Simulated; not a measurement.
A trial cell of Si₃AsF, before relaxation:

```cif
data_structure
_symmetry_space_group_name_H-M 'R32:H'
_symmetry_Int_Tables_number 155
_cell_length_a 5.5992
_cell_length_b 5.5992
_cell_length_c 9.5964
_cell_angle_alpha 90.000
_cell_angle_beta 90.000
_cell_angle_gamma 120.000
_cell_volume 260.55
loop_
_atom_site_label
_atom_site_type_symbol
_atom_site_symmetry_multiplicity
_atom_site_Wyckoff_symbol
_atom_site_fract_x
_atom_site_fract_y
_atom_site_fract_z
_atom_site_occupancy
Si1 Si 9 e 0.33333 0.91810 0.16667 1
As1 As 3 a 0.00000 0.00000 0.00000 1
F1 F 3 b 0.33333 0.66667 0.16667 1
```

All numbers below come from an electronic-structure code, DFT PBE, scalar-relativistic, plane waves, PAW. Cutoff 420 eV, Gaussian smearing, Γ-centred meshes. Cell and atoms relax first on a coarse mesh and then on a finer one. In between, the cell is made exact in the group found at 0.06 Å. In metals the finer mesh still leaves noise of several meV/atom or more. The steps can't lower the symmetry of their start. No spin polarisation.

A guess keeps its type if space group and coordination stay and the shape of the cell changes little (axis ratios within about 15 %, angles within 6°); the volume may change.

Question: Will the relaxed cell still be of the starting type?

Answer: It doesn't keep its type. The symmetry stays R32 (No. 155). The volume per atom grows by 11.3 %, from 17.4 to 19.3 Å³. The shortest distance goes from 1.41 Å (Si–F) to 2.17 Å (Si–F). The ratio c/a of the conventional cell changes by a factor of 0.64. Counting neighbours within 15 % of an atom's shortest distance, the start has As 6, F 3, Si 1 and the end As 6, F 3, Si 3. In detail, at the end Si has 1 F at 2.17 Å, 2 Si at 2.47 Å and 2 As at 2.59 Å; As is surrounded by 6 Si at 2.59 Å; around F lie 3 Si at 2.17 Å.

```
CELL_PARAMETERS angstrom
3.36312 1.94170 2.46742
-3.36312 1.94170 2.46742
0.00000 -3.88340 2.46742
ATOMIC_POSITIONS crystal
Si 0.50000 0.82245 0.17755
Si 0.17755 0.50000 0.82245
Si 0.82245 0.17755 0.50000
As 0.00000 0.00000 0.00000
F 0.50000 0.50000 0.50000
```

The last run used a 12×12×12 mesh for its 5-atom cell and Gaussian smearing of 0.10 eV. Symmetry constrained the relaxation, so the result can be a saddle point.

Wall time of the runs with 5 atoms in the input, where recorded: PBE single point, 10 s; PBE cell relaxation (2 runs), 85 s to 5 min each. They ran on one thread of Intel Xeon at 2.7 GHz. Launch command: `dft run input.yaml --threads 1 --pin off --max-ram 2560MiB --backend cpu --events-out ev --progress --plain --runs-dir out`. The times give a sense of scale, and aren't a controlled comparison. The hosts were shared, and the program was a development build.
